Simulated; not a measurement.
## What DFT gives for KNbO₃

```
CELL_PARAMETERS angstrom
4.00298 0.00000 0.00000
0.00000 4.00298 0.00000
0.00000 0.00000 4.00298
ATOMIC_POSITIONS crystal
K 0.50000 0.50000 0.50000
O 0.50000 0.00000 0.00000
O 0.00000 0.50000 0.00000
O 0.00000 0.00000 0.50000
Nb 0.00000 0.00000 0.00000
```

Single point with PBE, no spin polarisation. Cutoff 420 eV, PAW datasets, 6×6×6 Γ-centred k mesh, fermi-dirac filling (width 0.0178 eV).

**Electronic structure.** The gap is 1.56 eV, indirect (the least direct gap found is 2.21 eV). A semilocal functional usually gives too small a gap.
**Stress.** The pressure is 3.2 GPa (compression positive), so with the atoms held at these fractions the cell would first expand.
**Formation energy.** -2.51 eV an atom against the elements' usual phases (free molecules for gases, crystals otherwise, with no correction for O₂ or N₂), so it is bound against them; other compounds may still compete. Relaxing would lower it.
**Forces.** The forces vanish by the symmetry of the sites.
**Contacts.** O–Nb at 2.00 Å: least valence density 0.82 e/Å³ and ELF 0.25 there. K–O at 2.83 Å: least valence density 0.10 e/Å³ and ELF 0.03 there, a closed-shell (ionic or weak) contact. Both are smooth PAW fields, read partly inside the augmentation spheres.
**Band edges.** Within 0.7 eV of the edges, the states project mainly on O p (98 %) below the gap and on Nb d (90 %) above it.
**Charges.** Bader charges in e: K +0.82, Nb +2.76, O -1.19. In the mean Nb gives up most and O takes most.

Origin: a known structure type with other elements, at an estimated volume, so it need not be a known compound.

Time and hardware: the run behind this (5 atoms in its input) took 25 s of wall time on one thread (processor not recorded). The program was a development build.
